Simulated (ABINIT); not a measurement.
**TaCo2: real-space fields with PBE**

TaCo2:

```xyz
3
Lattice="0.0000 2.8356 2.8356 2.8356 0.0000 2.8356 2.8356 2.8356 0.0000" Properties=species:S:1:pos:R:3 pbc="T T T"
Ta    0.0000    0.0000    0.0000
Co    1.4178    1.4178    1.4178
Co    4.2534    4.2534    4.2534
```

The cell was built by a generator and needn't be a form met in nature.

The cell isn't the ideal one: cell taken from the last step of an earlier PBE relaxation by this program, which needn't have reached its minimum.

| Quantity | Value |
| --- | --- |
| Program | ABINIT 10.8.3 (patched build) |
| Task | real-space fields |
| Functional | PBE |
| Potentials or basis | JTH PAW PBE v2.0 |
| Cutoff | 544 eV |
| k mesh | 8 × 8 × 8 |
| Occupations | fermi-dirac, width 0.05 eV |
| Spin | collinear spin, ferromagnetic start |
| Starting moments | [0.0, 2.0, 2.0] μB |
| Fine-grid cutoff | 1088.46 eV |
| Exchange and correlation inside the PAW spheres | full angular mesh (pawxcdev 0, this build's default; the released program takes 1) |

* Band gap on the k mesh: none (metal or under the smearing width)
* Net moment: 0.00 μB per cell
* Valence electrons inside the program's atomic spheres: Ta 10.73; Co 15.63

Levels at points of the mesh, in eV from the Fermi level:
Spin up:
| k point | band 21 | band 22 | band 23 | band 24 | band 25 | band 26 |
| --- | --- | --- | --- | --- | --- | --- |
| (0.00, 0.00, 0.00) | -1.77 | 0.14 | 0.14 | 0.62 | 0.62 | 0.62 |
| (0.50, 0.00, 0.00) | -1.37 | -0.91 | -0.91 | -0.63 | 1.69 | 1.69 |
| (0.50, 0.50, 0.00) | -0.92 | -0.39 | 0.10 | 1.02 | 1.33 | 1.94 |
Spin down:
| k point | band 20 | band 21 | band 22 | band 23 | band 24 | band 25 | band 26 | band 27 |
| --- | --- | --- | --- | --- | --- | --- | --- | --- |
| (0.00, 0.00, 0.00) | -1.77 | -1.77 | 0.14 | 0.14 | 0.62 | 0.62 | 0.62 | 3.43 |
| (0.50, 0.00, 0.00) | -1.37 | -1.37 | -0.91 | -0.91 | -0.63 | 1.69 | 1.69 | 3.44 |
| (0.50, 0.50, 0.00) | -0.92 | -0.92 | -0.39 | 0.10 | 1.02 | 1.33 | 1.94 | 2.67 |

It took 2.2 min on 1 thread of Arm Neoverse V1, on a shared host, peak memory 0.21 GiB.

Caveat: the starting moments collapsed, and a magnetic state may lie lower. The run has no spin-orbit coupling, so splittings on Ta are missing.
